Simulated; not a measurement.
# ZrAs (zincblende): from the first guess to the electronic structure

Aim: bring ZrAs (zincblende) to zero pressure, then compute its bands, density of states and charges. This structure was made by substitution into a known type, so it needn't be the compound's stable form.

Method: DFT r²SCAN, scalar-relativistic, plane waves, PAW (the target; the first runs use scalar-relativistic PBE).

1 further run of the same task is left out (it didn't finish).

## (1) Starting point

Symmetry: F-43m, No. 216, cubic system. The conventional cell has a = 5.970 Å, b = 5.970 Å, c = 5.970 Å, α = 90.00°, β = 90.00°, γ = 90.00°. Zr (site symmetry -43m) has 4 As at 2.58 Å as nearest neighbours. Around As (site symmetry -43m) lie 4 Zr at 2.58 Å.

As a file:

```xyz
2
Lattice="0.0000 2.9849 2.9849 2.9849 0.0000 2.9849 2.9849 2.9849 0.0000" Properties=species:S:1:pos:R:3 pbc="T T T"
Zr    0.0000    0.0000    0.0000
As    1.4925    1.4925    1.4925
```

## (2) At the starting volume (PBE, 6×6×6 mesh)

The input, input.yaml:

```yaml
crystal:
  lattice:
    - [0.0, 2.9849008917, 2.9849008917]
    - [2.9849008917, 0.0, 2.9849008917]
    - [2.9849008917, 2.9849008917, 0.0]
  atoms:
    - { symbol: Zr, position: [0.0, 0.0, 0.0] }
    - { symbol: As, position: [0.25, 0.25, 0.25] }
basis:
  ecutwfc: 420
  ecutrho_ratio: 4
kpoints:
  mp_grid: { grid: [6, 6, 6] }
hamiltonian:
  xc: pbe
scf:
  occupations: { method: gaussian, width: 0.05 }
output:
  forces: true
  stress: true
  eigenvalues: true
```

Run with:

```console
dft run input.yaml --threads 2 --pin off --max-ram 2662MiB --backend cpu --events-out ev --progress --plain --runs-dir out
```

The program printed, shortened:

```text
Warning: RAYON_NUM_THREADS=2 ignored (pool sized by the plan → 2); use --threads N
[...]
Pseudopotentials: kind: paw
Pseudopotential: Zr, paw, valence charge 12, recommended cutoff 420 eV (normal), Zr.paw
Pseudopotential: As, paw, valence charge 15, recommended cutoff 420 eV (normal), As.paw
Functional definition: PBE
[...]
Crystal: 2 atoms, lattice volume = 53.189 Å³
Basis set: ecut = 420 eV, 1037 PW (Γ), exchange–correlation on 60×60×60 points (8 copies of the dense FFT grid, shifted against one another)
Bands: 18, of which v1, the nominal top of the filled ones, is band 14 counted from 1 (13 counted from 0)
Symmetry: 24 space group operations
Space group: F-43m (ITA 216), of the structure as read, at distance tolerance 3.8e-5 Å
k-points: 16 of 216 (time reversal used)
[...]
SCF iter   1: F=—  HF=-9040.857845 eV  |F-HF|=—  |Δ(HF+E_count)|=         —  Δρ=2.27e-3  dr2=5.20e-3  ethr=1.77e-3  ⟨swp⟩=5.8  Hψ=1330  notcnv=0
[...]
SCF iter   6: F=-9040.856807 eV  HF=-9040.856807 eV  |F-HF|=6.17e-10  |Δ(HF+E_count)|=   7.46e-8  Δρ=1.01e-6  dr2=2.65e-10  ethr=2.27e-10  ⟨swp⟩=4.4  Hψ=1161  notcnv=0
[...]
SCF converged after 6 iterations
Free energy (F): -9040.856807 eV
[...]
E sigma→0 (E₀):  -9040.855257 eV
Entropy (-TS):   -0.003101 eV (-1.550 meV/atom)
Fermi energy:    9.848605 eV
[...]
--- Forces (eV/Å), atoms counted from 1 ---
  atom   1  Zr     0.00000000    -0.00000000    -0.00000000
  atom   2  As    -0.00000000     0.00000000    -0.00000000
[...]
--- Stress (GPa, compression-positive) ---
        3.600020       0.000000      -0.000000
        0.000000       3.600020       0.000000
       -0.000000       0.000000       3.600020
  P = ⅓ Tr σ = 3.6000 GPa (36.000 kbar)
--- Band table (eV; the first three rows and the last of 16) ---
  k-point 0: bands = ["-39.7874", "-25.2677", "-25.2677", "-25.2677", "-25.2453", "-25.2453", "-17.8062", "-17.8062", "-17.8062", "-1.6652", "6.7128", "6.7128", "6.7128", "10.5823", "10.5823", "11.5781", "15.4219", "15.4219"]
[...]
```

It took 0.95 s on 2 threads of Arm Neoverse V2, shared host; peak memory 0.31 GiB.

This gives: volume 26.594 Å³/atom, pressure 3.60 GPa, metallic.

## (3) Stepping to 27.233 Å³/atom (PBE, 6×6×6 mesh)

Changes to input.yaml since step 2:

```diff
@@ -2,5 +2,5 @@
   lattice:
-    - [0.0, 2.9849008917, 2.9849008917]
-    - [2.9849008917, 0.0, 2.9849008917]
-    - [2.9849008917, 2.9849008917, 0.0]
+    - [0.0, 3.0085917022, 3.0085917022]
+    - [3.0085917022, 0.0, 3.0085917022]
+    - [3.0085917022, 3.0085917022, 0.0]
   atoms:
```

Run with:

```console
dft run input.yaml --threads 2 --pin off --max-ram 2662MiB --backend cpu --events-out ev --progress --plain --runs-dir out
```

The program printed, shortened:

```text
Warning: RAYON_NUM_THREADS=2 ignored (pool sized by the plan → 2); use --threads N
[...]
[... 4 set-up lines as earlier in the session ...]
[...]
Crystal: 2 atoms, lattice volume = 54.465 Å³
Basis set: ecut = 420 eV, 1067 PW (Γ), exchange–correlation on 60×60×60 points (8 copies of the dense FFT grid, shifted against one another)
Bands: 18, of which v1, the nominal top of the filled ones, is band 14 counted from 1 (13 counted from 0)
[... 2 set-up lines as earlier in the session ...]
k-points: 16 of 216 (time reversal used)
[...]
SCF iter   1: F=—  HF=-9040.878660 eV  |F-HF|=—  |Δ(HF+E_count)|=         —  Δρ=2.44e-3  dr2=6.36e-3  ethr=1.77e-3  ⟨swp⟩=5.8  Hψ=1286  notcnv=0
[...]
SCF iter   6: F=-9040.877279 eV  HF=-9040.877279 eV  |F-HF|=6.20e-10  |Δ(HF+E_count)|=   1.03e-7  Δρ=1.28e-6  dr2=6.42e-10  ethr=2.69e-10  ⟨swp⟩=3.9  Hψ=1098  notcnv=0
[...]
SCF converged after 6 iterations
Free energy (F): -9040.877279 eV
[...]
E sigma→0 (E₀):  -9040.875712 eV
Entropy (-TS):   -0.003133 eV (-1.567 meV/atom)
Fermi energy:    9.560502 eV
[...]
--- Forces (eV/Å), atoms counted from 1 ---
  atom   1  Zr     0.00000000    -0.00000000    -0.00000000
  atom   2  As    -0.00000000     0.00000000    -0.00000000
[...]
--- Stress (GPa, compression-positive) ---
        1.577967       0.000000      -0.000000
        0.000000       1.577967       0.000000
       -0.000000       0.000000       1.577967
  P = ⅓ Tr σ = 1.5780 GPa (15.780 kbar)
--- Band table (eV; the first three rows and the last of 16) ---
  k-point 0: bands = ["-40.1483", "-25.5578", "-25.5578", "-25.5578", "-25.5373", "-25.5373", "-18.1592", "-18.1592", "-18.1592", "-1.8867", "6.4682", "6.4682", "6.4682", "10.2671", "10.2671", "11.2016", "14.9991", "14.9991"]
[...]
```

Run time: 0.95 s. Hardware: 2 threads of Arm Neoverse V2, shared host; peak memory 0.31 GiB.

Result: volume 27.233 Å³/atom, pressure 1.58 GPa, a metal on this mesh.

## (4) Stepping to 27.795 Å³/atom (PBE, 6×6×6 mesh)

Changes to input.yaml since step 3:

```diff
@@ -2,5 +2,5 @@
   lattice:
-    - [0.0, 3.0085917022, 3.0085917022]
-    - [3.0085917022, 0.0, 3.0085917022]
-    - [3.0085917022, 3.0085917022, 0.0]
+    - [0.0, 3.0291641767, 3.0291641767]
+    - [3.0291641767, 0.0, 3.0291641767]
+    - [3.0291641767, 3.0291641767, 0.0]
   atoms:
```

Run with:

```console
dft run input.yaml --threads 2 --pin off --max-ram 2662MiB --backend cpu --events-out ev --progress --plain --runs-dir out
```

The program printed, shortened:

```text
Warning: RAYON_NUM_THREADS=2 ignored (pool sized by the plan → 2); use --threads N
[...]
[... 4 set-up lines as earlier in the session ...]
[...]
Crystal: 2 atoms, lattice volume = 55.590 Å³
Basis set: ecut = 420 eV, 1067 PW (Γ), exchange–correlation on 60×60×60 points (8 copies of the dense FFT grid, shifted against one another)
Bands: 18, of which v1, the nominal top of the filled ones, is band 14 counted from 1 (13 counted from 0)
[... 2 set-up lines as earlier in the session ...]
k-points: 16 of 216 (time reversal used)
[...]
SCF iter   1: F=—  HF=-9040.884060 eV  |F-HF|=—  |Δ(HF+E_count)|=         —  Δρ=2.58e-3  dr2=7.35e-3  ethr=1.77e-3  ⟨swp⟩=5.6  Hψ=1267  notcnv=0
[...]
SCF iter   6: F=-9040.882650 eV  HF=-9040.882650 eV  |F-HF|=9.42e-10  |Δ(HF+E_count)|=   1.79e-7  Δρ=4.96e-6  dr2=8.42e-9  ethr=3.70e-10  ⟨swp⟩=5.9  Hψ=1303  notcnv=0
[...]
SCF converged after 6 iterations
Free energy (F): -9040.882650 eV
[...]
E sigma→0 (E₀):  -9040.881062 eV
Entropy (-TS):   -0.003175 eV (-1.588 meV/atom)
Fermi energy:    9.316438 eV
[...]
--- Forces (eV/Å), atoms counted from 1 ---
  atom   1  Zr     0.00000000    -0.00000000     0.00000000
  atom   2  As    -0.00000000     0.00000000    -0.00000000
[...]
--- Stress (GPa, compression-positive) ---
       -0.019133       0.000000      -0.000000
        0.000000      -0.019133       0.000000
       -0.000000       0.000000      -0.019133
  P = ⅓ Tr σ = -0.0191 GPa (-0.191 kbar)
--- Band table (eV; the first three rows and the last of 16) ---
  k-point 0: bands = ["-40.4541", "-25.8039", "-25.8039", "-25.8039", "-25.7847", "-25.7847", "-18.4584", "-18.4584", "-18.4584", "-2.0732", "6.2618", "6.2618", "6.2618", "10.0000", "10.0000", "10.8827", "14.6380", "14.6380"]
[...]
```

Run time: 0.9 s. Hardware: 2 threads of Arm Neoverse V2, shared host; peak memory 0.31 GiB.

Read off: volume 27.795 Å³/atom, pressure -0.02 GPa, metallic.

## (5) First run at r²SCAN

Changes to input.yaml since step 4:

```diff
@@ -9,8 +9,8 @@
 basis:
-  ecutwfc: 420
+  ecutwfc: 500
   ecutrho_ratio: 4
 kpoints:
-  mp_grid: { grid: [6, 6, 6] }
+  mp_grid: { grid: [10, 10, 10] }
 hamiltonian:
-  xc: pbe
+  xc: r2scan
 scf:
```

Run with:

```console
dft run input.yaml --threads 2 --pin off --max-ram 2662MiB --backend cpu --events-out ev --progress --plain --runs-dir out
```

The program printed, shortened:

```text
Warning: RAYON_NUM_THREADS=2 ignored (pool sized by the plan → 2); use --threads N
[...]
[... 1 set-up line as earlier in the session ...]
Pseudopotential: Zr, paw, valence charge 12, recommended cutoff 500 eV (meta_gga), Zr.paw
Pseudopotential: As, paw, valence charge 15, recommended cutoff 500 eV (meta_gga), As.paw
Functional definition: r2SCAN
[...]
Crystal: 2 atoms, lattice volume = 55.590 Å³
Basis set: ecut = 500 eV, 1411 PW (Γ), exchange–correlation on 128×128×128 points (64 copies of the dense FFT grid, shifted against one another)
Bands: 18, of which v1, the nominal top of the filled ones, is band 14 counted from 1 (13 counted from 0)
[... 2 set-up lines as earlier in the session ...]
k-points: 47 of 1000 (time reversal used)
[...]
SCF iter   1: F=—  HF=-9060.885747 eV  |F-HF|=—  |Δ(HF+E_count)|=         —  Δρ=8.84e-3  dr2=9.20e-2  dr2_τ=1.46e-2  ethr=1.77e-3  ⟨swp⟩=5.8  Hψ=3880  notcnv=0
[...]
SCF iter   8: F=-9060.888849 eV  HF=-9060.888849 eV  |F-HF|=2.01e-9  |Δ(HF+E_count)|=   4.31e-7  Δρ=5.93e-6  dr2=4.57e-8  dr2_τ=4.53e-10  ethr=3.70e-10  ⟨swp⟩=7.4  Hψ=3918  notcnv=0
[...]
SCF converged after 8 iterations
Free energy (F): -9060.888849 eV
[...]
E sigma→0 (E₀):  -9060.888267 eV
Entropy (-TS):   -0.001165 eV (-0.582 meV/atom)
Fermi energy:    9.404590 eV
[...]
--- Forces (eV/Å), atoms counted from 1 ---
  atom   1  Zr     0.00000000     0.00000000     0.00000000
  atom   2  As    -0.00000000     0.00000000     0.00000000
[...]
--- Stress (GPa, compression-positive) ---
       -0.820323       0.000000      -0.000000
        0.000000      -0.820323       0.000000
       -0.000000       0.000000      -0.820323
  P = ⅓ Tr σ = -0.8203 GPa (-8.203 kbar)
--- Band table (eV; the first three rows and the last of 47) ---
  k-point 0: bands = ["-42.2352", "-26.5557", "-26.5557", "-26.5557", "-26.5350", "-26.5350", "-19.5365", "-19.5365", "-19.5365", "-2.6416", "6.0019", "6.0019", "6.0019", "10.1990", "10.1990", "11.2097", "14.8750", "14.8750"]
[...]
```

Wall time 6.7 s (2 threads of Arm Neoverse V2, shared host); peak memory 0.51 GiB.

Result: volume 27.795 Å³/atom, pressure -0.82 GPa, metallic.

## (6) Next volume: 27.643 Å³/atom

Changes to input.yaml since step 5:

```diff
@@ -2,5 +2,5 @@
   lattice:
-    - [0.0, 3.0291641767, 3.0291641767]
-    - [3.0291641767, 0.0, 3.0291641767]
-    - [3.0291641767, 3.0291641767, 0.0]
+    - [0.0, 3.0236320981, 3.0236320981]
+    - [3.0236320981, 0.0, 3.0236320981]
+    - [3.0236320981, 3.0236320981, 0.0]
   atoms:
```

Run with:

```console
dft run input.yaml --threads 2 --pin off --max-ram 2662MiB --backend cpu --events-out ev --progress --plain --runs-dir out
```

The program printed, shortened:

```text
Warning: RAYON_NUM_THREADS=2 ignored (pool sized by the plan → 2); use --threads N
[...]
[... 4 set-up lines as earlier in the session ...]
[...]
Crystal: 2 atoms, lattice volume = 55.286 Å³
Basis set: ecut = 500 eV, 1411 PW (Γ), exchange–correlation on 128×128×128 points (64 copies of the dense FFT grid, shifted against one another)
Bands: 18, of which v1, the nominal top of the filled ones, is band 14 counted from 1 (13 counted from 0)
[... 2 set-up lines as earlier in the session ...]
k-points: 47 of 1000 (time reversal used)
[...]
SCF iter   1: F=—  HF=-9060.886306 eV  |F-HF|=—  |Δ(HF+E_count)|=         —  Δρ=8.82e-3  dr2=9.06e-2  dr2_τ=1.48e-2  ethr=1.77e-3  ⟨swp⟩=5.8  Hψ=3897  notcnv=0
[...]
SCF iter   8: F=-9060.889999 eV  HF=-9060.889999 eV  |F-HF|=5.12e-9  |Δ(HF+E_count)|=   4.17e-7  Δρ=5.79e-6  dr2=4.25e-8  dr2_τ=4.26e-10  ethr=3.70e-10  ⟨swp⟩=7.4  Hψ=3902  notcnv=0
[...]
SCF converged after 8 iterations
Free energy (F): -9060.889999 eV
[...]
E sigma→0 (E₀):  -9060.889415 eV
Entropy (-TS):   -0.001168 eV (-0.584 meV/atom)
Fermi energy:    9.470557 eV
[...]
--- Forces (eV/Å), atoms counted from 1 ---
  atom   1  Zr     0.00000000    -0.00000000     0.00000000
  atom   2  As    -0.00000000     0.00000000    -0.00000000
[...]
--- Stress (GPa, compression-positive) ---
       -0.392456       0.000000      -0.000000
        0.000000      -0.392456       0.000000
       -0.000000       0.000000      -0.392456
  P = ⅓ Tr σ = -0.3925 GPa (-3.925 kbar)
--- Band table (eV; the first three rows and the last of 47) ---
  k-point 0: bands = ["-42.1525", "-26.4900", "-26.4900", "-26.4900", "-26.4688", "-26.4688", "-19.4556", "-19.4556", "-19.4556", "-2.5926", "6.0565", "6.0565", "6.0565", "10.2705", "10.2705", "11.2954", "14.9731", "14.9731"]
[...]
```

Wall time 6.6 s (2 threads of Arm Neoverse V2, shared host); peak memory 0.51 GiB.

Read off: volume 27.643 Å³/atom, pressure -0.39 GPa, metallic.

## (7) Next volume: 27.508 Å³/atom

Changes to input.yaml since step 6:

```diff
@@ -2,5 +2,5 @@
   lattice:
-    - [0.0, 3.0236320981, 3.0236320981]
-    - [3.0236320981, 0.0, 3.0236320981]
-    - [3.0236320981, 3.0236320981, 0.0]
+    - [0.0, 3.0186837406, 3.0186837406]
+    - [3.0186837406, 0.0, 3.0186837406]
+    - [3.0186837406, 3.0186837406, 0.0]
   atoms:
```

Run with:

```console
dft run input.yaml --threads 2 --pin off --max-ram 2662MiB --backend cpu --events-out ev --progress --plain --runs-dir out
```

The program printed, shortened:

```text
Warning: RAYON_NUM_THREADS=2 ignored (pool sized by the plan → 2); use --threads N
[...]
[... 4 set-up lines as earlier in the session ...]
[...]
Crystal: 2 atoms, lattice volume = 55.015 Å³
Basis set: ecut = 500 eV, 1411 PW (Γ), exchange–correlation on 128×128×128 points (64 copies of the dense FFT grid, shifted against one another)
Bands: 18, of which v1, the nominal top of the filled ones, is band 14 counted from 1 (13 counted from 0)
[... 2 set-up lines as earlier in the session ...]
k-points: 47 of 1000 (time reversal used)
[...]
SCF iter   1: F=—  HF=-9060.886067 eV  |F-HF|=—  |Δ(HF+E_count)|=         —  Δρ=8.79e-3  dr2=8.93e-2  dr2_τ=1.49e-2  ethr=1.77e-3  ⟨swp⟩=5.8  Hψ=3903  notcnv=0
[...]
SCF iter   8: F=-9060.890336 eV  HF=-9060.890336 eV  |F-HF|=1.02e-8  |Δ(HF+E_count)|=   1.99e-7  Δρ=4.95e-6  dr2=2.44e-8  dr2_τ=3.53e-10  ethr=3.70e-10  ⟨swp⟩=7.2  Hψ=3635  notcnv=0
[...]
SCF converged after 8 iterations
Free energy (F): -9060.890336 eV
[...]
E sigma→0 (E₀):  -9060.889751 eV
Entropy (-TS):   -0.001171 eV (-0.586 meV/atom)
Fermi energy:    9.530083 eV
[...]
--- Forces (eV/Å), atoms counted from 1 ---
  atom   1  Zr     0.00000000    -0.00000000    -0.00000000
  atom   2  As    -0.00000000     0.00000000    -0.00000000
[...]
--- Stress (GPa, compression-positive) ---
       -0.000849       0.000000      -0.000000
        0.000000      -0.000849       0.000000
       -0.000000      -0.000000      -0.000849
  P = ⅓ Tr σ = -0.0008 GPa (-0.008 kbar)
--- Band table (eV; the first three rows and the last of 47) ---
  k-point 0: bands = ["-42.0778", "-26.4308", "-26.4308", "-26.4308", "-26.4093", "-26.4093", "-19.3826", "-19.3826", "-19.3826", "-2.5484", "6.1058", "6.1058", "6.1058", "10.3350", "10.3350", "11.3726", "15.0613", "15.0613"]
[...]
```

It took 6.5 s on 2 threads of Arm Neoverse V2, shared host; peak memory 0.5 GiB.

Result: volume 27.508 Å³/atom, pressure 0.00 GPa, metallic.

## (8) Pressure against volume so far

```
step   level      mesh  relaxed  volume (Å³/atom)  pressure (GPa)
   2     PBE     6×6×6  nothing            26.594            3.60
   3     PBE     6×6×6  nothing            27.233            1.58
   4     PBE     6×6×6  nothing            27.795           -0.02
   5  r²SCAN  10×10×10  nothing            27.795           -0.82
   6  r²SCAN  10×10×10  nothing            27.643           -0.39
   7  r²SCAN  10×10×10  nothing            27.508            0.00
```

The cell before and after:

| cell as typed | before | after | change |
| --- | --- | --- | --- |
| a (Å) | 4.221 | 4.269 | +1.1 % |
| b (Å) | 4.221 | 4.269 | +1.1 % |
| c (Å) | 4.221 | 4.269 | +1.1 % |
| volume (Å³/atom) | 26.594 | 27.508 | +3.4 % |
| shortest distance (Å) | 2.585 | 2.614 | +1.1 % |
| space group | F-43m | F-43m | same |

(Continued in part 2 of 2.)
